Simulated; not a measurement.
The calculation used DFT PBE, scalar-relativistic, plane waves, PAW. Settings: cutoff 420 eV, Γ-centred meshes spaced at most about 0.3 Å⁻¹, and about 0.25 Å⁻¹ or finer for metals (2π included), Gaussian smearing. No spin polarisation.

Each guess is relaxed in cell and atoms at zero pressure, on a coarse mesh first where it starts far from rest and then on a converged one. The steps can't lower the symmetry of the start, but it can rise. Energies are static (0 K, no zero-point motion).

Two unrelaxed guesses for MgCd2Se3:

A.

```yaml
crystal:
  lattice:
    - [5.00793, 0.00000, 0.00000]
    - [-2.50397, 4.33700, 0.00000]
    - [0.00000, 0.00000, 4.71260]
  atoms:
    - { symbol: Mg, position: [0.00000, 0.00000, 0.00000] }
    - { symbol: Cd, position: [0.33333, 0.66667, 0.50000] }
    - { symbol: Cd, position: [0.66667, 0.33333, 0.50000] }
    - { symbol: Se, position: [0.33333, 0.66667, 0.00000] }
    - { symbol: Se, position: [0.66667, 0.33333, 0.00000] }
    - { symbol: Se, position: [0.00000, 0.00000, 0.50000] }
```

B.

```yaml
crystal:
  lattice:
    - [2.94949, -4.89449, 0.00000]
    - [2.94949, 4.89449, 0.00000]
    - [0.00000, 0.00000, 4.71618]
  atoms:
    - { symbol: Mg, position: [0.50000, 0.50000, 0.00000] }
    - { symbol: Cd, position: [0.00000, 0.50000, 0.50000] }
    - { symbol: Cd, position: [0.50000, 0.00000, 0.50000] }
    - { symbol: Se, position: [0.16659, 0.83341, 0.00000] }
    - { symbol: Se, position: [0.83341, 0.16659, 0.00000] }
    - { symbol: Se, position: [0.00000, 0.00000, 0.50000] }
```

Question: Where do they end, and which end is lower?

Answer: A ends lower, by 146 meV/atom. A: P6/mmm at 17.1 Å³/atom → P6/mmm at 22.4 Å³/atom; B: Cmmm at 22.7 Å³/atom → Cmmm at 28.3 Å³/atom. Counting Se atoms around Cd and Mg (those within 1.25 times the shortest such distance or 1.15 times the sum of covalent radii, 1.27 where that leaves under three; a plus sign parts nearer from farther groups), the end of A has Mg 2+6, Cd 2+3 and the end of B has Mg 2, Cd 4+2. End of A. Conventional cell: a = 5.292 Å, c = 5.554 Å. Around Mg lie 2 Se at 2.78 Å and 6 Se at 3.06 Å; Cd is surrounded by 2 Se at 2.78 Å, 3 Se at 3.06 Å and 3 Cd at 3.06 Å; Se on a site of symmetry -6m2 has 2 Cd at 2.78 Å, 3 Mg at 3.06 Å and 3 Se at 3.06 Å; 1 more site not described. End of B. Conventional cell: a = 7.096 Å, b = 11.224 Å, c = 4.258 Å. Mg has 2 Se at 2.41 Å; Cd has 4 Se at 2.80 Å and 2 Se at 3.32 Å; Se on a site of symmetry m2m is surrounded by 1 Mg at 2.41 Å and 4 Cd at 2.80 Å; 1 more site not described.

Ends held by symmetry can be saddle points. Neither end is the lowest form computed: that has Mg and Cd ordered on wurtzite sites, space group P3m1 (No. 156) and lies 0.44 eV/atom below the better end. Some types were kept out of the candidates beforehand, so the set may lack a known form.
